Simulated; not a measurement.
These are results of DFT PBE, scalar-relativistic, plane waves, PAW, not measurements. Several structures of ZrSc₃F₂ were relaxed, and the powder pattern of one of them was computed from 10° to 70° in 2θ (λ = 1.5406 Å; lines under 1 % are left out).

Cu Kα1 powder pattern (kinematic, no thermal factors).
2θ (°) (relative intensity): 10.72 (38), 16.84 (100), 21.53 (42), 32.00 (4), 32.54 (31), 34.05 (29), 34.66 (5), 35.80 (24), 36.38 (77), 36.85 (21), 37.28 (24), 40.64 (2), 41.16 (71), 43.87 (8), 44.89 (4), 46.05 (4), 47.42 (19), 47.81 (39), 48.27 (2), 51.37 (4), 52.10 (3), 54.10 (5), 56.67 (2), 57.08 (20), 62.47 (19), 62.49 (8), 62.79 (6), 63.62 (1), 64.57 (1), 65.23 (5), 65.48 (1), 65.80 (12), 66.89 (2), 66.92 (3), 67.26 (14), 68.15 (6)

Problem. Which structure gives it?
1.

```cif
data_structure
_symmetry_space_group_name_H-M 'Pmmm'
_symmetry_Int_Tables_number 47
_cell_length_a 2.9699
_cell_length_b 5.2618
_cell_length_c 8.2488
_cell_angle_alpha 90.000
_cell_angle_beta 90.000
_cell_angle_gamma 90.000
_cell_volume 128.91
loop_
_atom_site_label
_atom_site_type_symbol
_atom_site_symmetry_multiplicity
_atom_site_Wyckoff_symbol
_atom_site_fract_x
_atom_site_fract_y
_atom_site_fract_z
_atom_site_occupancy
Zr1 Zr 1 b 0.50000 0.00000 0.00000 1
Sc1 Sc 2 q 0.00000 0.00000 0.32576 1
Sc2 Sc 1 e 0.00000 0.50000 0.00000 1
F1 F 2 p 0.50000 0.77990 0.50000 1
```

2.

```cif
data_structure
_symmetry_space_group_name_H-M 'P6/mmm'
_symmetry_Int_Tables_number 191
_cell_length_a 6.6020
_cell_length_b 6.6020
_cell_length_c 2.7794
_cell_angle_alpha 90.000
_cell_angle_beta 90.000
_cell_angle_gamma 120.000
_cell_volume 104.91
loop_
_atom_site_label
_atom_site_type_symbol
_atom_site_symmetry_multiplicity
_atom_site_Wyckoff_symbol
_atom_site_fract_x
_atom_site_fract_y
_atom_site_fract_z
_atom_site_occupancy
Sc1 Sc 3 g 0.50000 0.00000 0.50000 1
Zr1 Zr 1 a 0.00000 0.00000 0.00000 1
F1 F 2 c 0.33333 0.66667 0.00000 1
```

3.

```cif
data_structure
_symmetry_space_group_name_H-M 'P4mm'
_symmetry_Int_Tables_number 99
_cell_length_a 3.7004
_cell_length_b 3.7004
_cell_length_c 8.0179
_cell_angle_alpha 90.000
_cell_angle_beta 90.000
_cell_angle_gamma 90.000
_cell_volume 109.79
loop_
_atom_site_label
_atom_site_type_symbol
_atom_site_symmetry_multiplicity
_atom_site_Wyckoff_symbol
_atom_site_fract_x
_atom_site_fract_y
_atom_site_fract_z
_atom_site_occupancy
Zr1 Zr 1 a 0.00000 0.00000 0.01783 1
Sc1 Sc 1 b 0.50000 0.50000 0.16982 1
Sc2 Sc 1 a 0.00000 0.00000 0.42119 1
Sc3 Sc 1 b 0.50000 0.50000 0.76905 1
F1 F 2 c 0.50000 0.00000 0.58620 1
```

Solution. 1. Its strongest line, at 2θ = 16.84°, has d = λ/(2 sin θ) = 5.262 Å and is the (0 1 0) reflection of the conventional Pmmm cell with a = 2.970 Å, b = 5.262 Å, c = 8.249 Å. The others have their strongest lines at 31.3° (2); 32.9° (3).

The cells needn't be stable.
